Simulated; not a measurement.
# K3As: a single-point run

Aim: a sound single-point run of K3As. The structure is shown as the input types it. The cell is built on a prototype (BiF3 type) and needn't be the phase found in nature.

Computed with an electronic-structure code (density functional or hybrid calculation with the settings of its input, plane waves (as first typed), unless a step's input says otherwise).

1 further run of the same task is left out (for a known fault of the program).

## Step 1: The starting structure

It takes space group Fm-3m (No. 225, cubic). The conventional cell has a = 8.054 Å, b = 8.054 Å, c = 8.054 Å, α = 90.00°, β = 90.00°, γ = 90.00°. K (site symmetry -43m) has 4 K at 3.49 Å and 4 As at 3.49 Å as nearest neighbours. Around K (site symmetry m-3m) lie 8 K at 3.49 Å. As (site symmetry m-3m) has 8 K at 3.49 Å as nearest neighbours.

As a file:

```cif
data_structure
_symmetry_space_group_name_H-M 'Fm-3m'
_symmetry_Int_Tables_number 225
_cell_length_a 8.0543
_cell_length_b 8.0543
_cell_length_c 8.0543
_cell_angle_alpha 90.000
_cell_angle_beta 90.000
_cell_angle_gamma 90.000
_cell_volume 522.50
loop_
_atom_site_label
_atom_site_type_symbol
_atom_site_symmetry_multiplicity
_atom_site_Wyckoff_symbol
_atom_site_fract_x
_atom_site_fract_y
_atom_site_fract_z
_atom_site_occupancy
K1 K 8 c 0.25000 0.75000 0.75000 1
K2 K 4 b 0.50000 0.00000 0.00000 1
As1 As 4 a 0.00000 0.00000 0.00000 1
```

## Step 2: Running it

input.yaml reads:

```yaml
crystal:
  lattice:
    - [0.0, 4.0271488562, 4.0271488562]
    - [4.0271488562, 0.0, 4.0271488562]
    - [4.0271488562, 4.0271488562, 0.0]
  atoms:
    - { symbol: K, position: [0.25, 0.25, 0.25] }
    - { symbol: K, position: [0.75, 0.75, 0.75] }
    - { symbol: K, position: [0.5, 0.5, 0.5] }
    - { symbol: As, position: [0.0, 0.0, 0.0] }
kpoints:
  mp_grid: { grid: [4, 4, 4] }
hamiltonian:
  xc: hse06
scf:
  occupations: { method: fixed }
  n_extra_bands: 5
  max_iter: 86
output:
  forces: true
  stress: true
  eigenvalues: true
basis:
  ecutrho_ratio: 2
```

The run is started by

```console
dft run input.yaml --threads 4 --pin off --max-ram 3686MiB --backend cpu --events-out ev --progress --plain --runs-dir out
```

**Question.** How will this run end, and is anything wrong with its input?

The run converged and reported no error, with warnings (cutoff below recommended, stress exchange threshold loose, stress scf threshold loose). Its log warns: «basis.ecutrho_ratio = 2 (ecutrho = 840 eV) is below the records' recommended 1680 eV»

In the input, basis.ecutrho_ratio is 2. The density grid can't hold the products of the orbitals.

Run again and compare: delete basis.ecutrho_ratio (the default then holds).

Two timed runs behind this (inputs of 4 atoms) took 14 s of wall time each, on 4 threads of Arm Neoverse V1. Of these: HSE06 single point, 14 s. The hosts were shared with other jobs. The program was a development build.
